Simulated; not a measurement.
Level of theory: DFT PBE, scalar-relativistic, plane waves, PAW. All cells share a 420 eV cutoff and Γ-centred k meshes spaced at most about 0.3 Å⁻¹ (about 0.25 or finer for metals, 2π included). No spin polarisation.

All energies are static (0 K, no zero-point motion).

Two forms of Li₄SiC₂ were relaxed alike.

1.

```yaml
crystal:
  lattice:
    - [1.95043, 1.12608, 6.28614]
    - [-1.95043, 1.12608, 6.28614]
    - [0.00000, -2.25216, 6.28614]
  atoms:
    - { symbol: Li, position: [0.41411, 0.41411, 0.41411] }
    - { symbol: Li, position: [0.58589, 0.58589, 0.58589] }
    - { symbol: Li, position: [0.20509, 0.20509, 0.20509] }
    - { symbol: Li, position: [0.79491, 0.79491, 0.79491] }
    - { symbol: Si, position: [0.00000, 0.00000, 0.00000] }
    - { symbol: C, position: [0.09200, 0.09200, 0.09200] }
    - { symbol: C, position: [0.90800, 0.90800, 0.90800] }
```

2.

```yaml
crystal:
  lattice:
    - [-4.32733, 4.32733, 1.34544]
    - [4.32733, -4.32733, 1.34544]
    - [4.32733, 4.32733, -1.34544]
  atoms:
    - { symbol: Li, position: [0.24893, 0.50000, 0.74893] }
    - { symbol: Li, position: [0.50000, 0.24893, 0.74893] }
    - { symbol: Li, position: [0.50000, 0.75107, 0.25107] }
    - { symbol: Li, position: [0.75107, 0.50000, 0.25107] }
    - { symbol: Si, position: [0.00000, 0.00000, 0.00000] }
    - { symbol: C, position: [0.75000, 0.25000, 0.50000] }
    - { symbol: C, position: [0.25000, 0.75000, 0.50000] }
```

Problem. Which form is favoured at zero pressure, and by what margin per atom?

Solution. Cell 2 is lower, by 13 meV/atom. Cell 1 has space group R-3m (No. 166), 11.8 Å³/atom and a gap of 0.44 eV on its mesh; cell 2 has space group I4/mmm (No. 139), 14.4 Å³/atom and no gap. Counting C or Si atoms around Li (for each partner element, those within 1.25 times its shortest distance or 1.15 times the sum of covalent radii, where it is the nearest in units of that sum or under 1.3; a slash parts the counts of unlike sites), cell 1 has Li 4/6 and cell 2 has Li 4. Cell 2 holds C–C chains (shortest 1.35 Å); in cell 1 the shortest C–C distance is 3.47 Å. The lower one is the more open, so pressure narrows the difference. Even the lower one lies +0.15 eV/atom against the reference forms of the elements (uncorrected), so neither is stable at this level. Both come from invented guesses.

For metals, differences of a few meV/atom aren't resolved. Kohn–Sham gaps at this level usually fall short of measured ones. Cells relaxed within their symmetry can be saddle points.
